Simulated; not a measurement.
Method: DFT PBE, scalar-relativistic, plane waves, PAW. Each cell gets a short relaxation within its symmetry: 420 eV, a coarse mesh through Γ, smearing of 0.2 eV, at most 16 steps to 0.08 eV/Å and 0.8 GPa. No spin polarisation. Energies are free energies per atom, good to about 0.1 eV/atom between metallic cells, end volumes are rough, and groups of ends are read at 0.1 Å.

Two unrelaxed guesses for TaF:

A.

```xyz
6
Lattice="2.9955 0.0000 0.0000 -1.4978 2.5942 0.0000 0.0000 0.0000 14.5883" Properties=species:S:1:pos:R:3 pbc="T T T"
Ta    0.0000    0.0000    0.0229
Ta    0.0000    1.7295    7.3311
Ta    0.0000    0.0000    4.8193
F     0.0000    1.7295   12.1174
F     0.0000    0.0000    9.7469
F     0.0000    1.7295    2.4330
```

B.

```xyz
4
Lattice="-1.9763 1.9763 3.8582 1.9763 -1.9763 3.8582 1.9763 1.9763 -3.8582" Properties=species:S:1:pos:R:3 pbc="T T T"
Ta    0.0000    0.0000    0.0000
Ta    0.0000    0.0000    3.8582
F     0.0000    0.0000    5.7772
F     0.0000    0.0000    1.9391
```

Question: Compare their energies before and after the relaxation.

Answer: As given, B is lower by 0.86 eV/atom. Relaxed, A is lower by 0.33 eV/atom, so the order turns round. A goes from P3m1 at 18.9 Å³/atom to P3m1 at 17.9 Å³/atom and gains 1.35 eV/atom. B goes from I4/mmm at 15.1 Å³/atom to P4/mmm at 15.9 Å³/atom and gains 0.15 eV/atom. The closest pair in A goes from F–F at 2.93 Å to Ta–F at 2.21 Å. The closest pair in B goes from Ta–F at 1.92 Å to Ta–F at 2.06 Å. At the end: counting F atoms around Ta (those within 1.25 times the shortest such distance or 1.15 times the sum of covalent radii), A has Ta 3 and B has Ta 2. The lowest end among all the guesses of this search lies 0.28 eV/atom under the better of the two.

No dispersion correction is applied, so the spacing and binding between layers, chains or molecules are poorly described (P3m1), and this can change margins and order among such cells. Spin–orbit coupling, which can matter for Ta, is left out.

Of two of the runs behind this (PBE cell relaxation; inputs of 4 to 6 atoms), the shorter took 28 s of wall time and the longer 76 s, on one thread of Arm Neoverse V2. Launch command: `dft run input.yaml --threads 1 --pin off --max-ram 2560MiB --backend cpu --events-out ev --progress --plain --runs-dir out`. The hosts were shared with other jobs. The program was a development build.
